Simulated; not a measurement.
The calculation used DFT PBE, scalar-relativistic, plane waves, PAW. Settings: cutoff 420 eV, Γ-centred meshes spaced at most about 0.3 Å⁻¹, and about 0.25 Å⁻¹ or finer for metals (2π included), Gaussian smearing. No spin polarisation.

All energies are static (0 K, no zero-point motion).

Two relaxed structures of BiSb₂O₂:

A.

```yaml
crystal:
  lattice:
    - [-2.41461, 2.41461, 4.81619]
    - [2.41461, -2.41461, 4.81619]
    - [2.41461, 2.41461, -4.81619]
  atoms:
    - { symbol: Sb, position: [0.25000, 0.75000, 0.50000] }
    - { symbol: Sb, position: [0.75000, 0.25000, 0.50000] }
    - { symbol: Bi, position: [0.00000, 0.00000, 0.00000] }
    - { symbol: O, position: [0.26289, 0.26289, 0.00000] }
    - { symbol: O, position: [0.73711, 0.73711, 0.00000] }
```

B.

```yaml
crystal:
  lattice:
    - [3.82105, 0.00000, 0.00000]
    - [-1.91053, 3.30913, 0.00000]
    - [0.00000, 0.00000, 8.29461]
  atoms:
    - { symbol: Sb, position: [0.33333, 0.66667, 0.31859] }
    - { symbol: Sb, position: [0.66667, 0.33333, 0.68141] }
    - { symbol: Bi, position: [0.00000, 0.00000, 0.00000] }
    - { symbol: O, position: [0.33333, 0.66667, 0.59854] }
    - { symbol: O, position: [0.66667, 0.33333, 0.40147] }
```

Task: Which is lower in energy, and by how much?

Result: B is lower, by 236 meV/atom. A has space group I4/mmm (No. 139), 22.5 Å³/atom and no gap on its mesh; B has space group P-3m1 (No. 164), 21.0 Å³/atom and no gap. The shortest distance is 2.42 Å (Sb–O) in A and 2.31 Å (Sb–O) in B. The denser one is the lower, and pressure would at first widen the difference. In A, around Sb lie 4 O at 2.42 Å; Bi is surrounded by 2 O at 2.53 Å; O is surrounded by 4 Sb at 2.42 Å and 1 Bi at 2.53 Å. In B, Sb has 4 O at 2.31–2.32 Å and 3 Bi at 3.44 Å; Bi is surrounded by 6 Sb at 3.44 Å and 6 Bi at 3.82 Å; O has 4 Sb at 2.31–2.32 Å and 3 O at 2.75 Å. Both come from invented guesses. The lowest form computed isn't among them: it has space group I4/mmm (No. 139), 20.4 Å³/atom and lies 105 meV/atom below the best shown.

Spin–orbit coupling, which can matter for Bi and Sb, is left out. In I4/mmm, P-3m1 an odd number of electrons in the primitive cell allows no gap without spin; a larger cell or a magnetic state could open one. Cells relaxed within their symmetry can be saddle points. Some types were kept out of the candidates beforehand, so the set may lack a known form.
